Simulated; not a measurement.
**A substitution in LaSi**

Method: r²SCAN, scalar-relativistic; spin polarisation where moments were expected; PAW, 500 eV, Gaussian smearing of 0.05 eV.

LaSi was relaxed to zero pressure in the CsCl-type structure, built from a prototype.

It takes space group Pm-3m (No. 221, cubic). The conventional cell has a = 3.731 Å, b = 3.731 Å, c = 3.731 Å, α = 90.00°, β = 90.00°, γ = 90.00°. La (site symmetry m-3m) has 8 Si at 3.23 Å as nearest neighbours. Around Si (site symmetry m-3m) lie 8 La at 3.23 Å. Neighbours are those within 15 % of a site's shortest distance, so a longer bond may be listed from one end only.

Results for LaSi: a (Å) 3.731, V (Å³/atom) 25.97, shortest unlike bond (Å) 3.23, gap (eV) metal, B0 (GPa) 62, E_f (eV/atom) -0.46.

All La is replaced by Lu and the cell relaxed again in the same space group. What comes out?

LuSi: a (Å) 3.441, V (Å³/atom) 20.37, shortest unlike bond (Å) 2.98, gap (eV) metal, B0 (GPa) 83, E_f (eV/atom) -0.39.

The volume changes by −21.6 %, or −7.8 % in mean length, and the shortest unlike bond by -0.25 Å. The bulk modulus goes from 61.9 to 82.9 GPa. The formation energy moves by 0.07 eV/atom, so LaSi is the more strongly bound against its own elements. From La to Lu the volume falls from 25.97 to 20.37 Å³/atom, 0.56 % in length per added proton. This is the lanthanide contraction: the added 4f electrons screen the growing nuclear charge poorly, so the outer shells shrink.

Whether LaSi and LuSi form in this structure isn't claimed. The heavy elements are treated without spin–orbit coupling. All functionals run on datasets generated with PBE. In LaSi, LuSi the metal gives fewer electrons than the anions want; such holes in the anion p band tend to pair the anions or to polarise, which a symmetric cell run without spin polarisation may not show, so these metals and their energies are less sure. E_f is the formation energy from the elements run alike, at 0 K, without zero-point energy; it is good to about 0.01 eV/atom as a calculation.

All runs used the PAW datasets of the set soft_2.

Cost: 12 of the runs behind this (r2SCAN single point; inputs of 2 atoms) needed 2.7 to 16 s of wall time each (median 4 s), on 2 threads of Arm Neoverse V2. Launch command: `dft run input.yaml --threads 2 --pin off --max-ram 2662MiB --backend cpu --events-out ev --progress --plain --runs-dir out`. The hosts were shared, so the times are rough. The program was a development build.
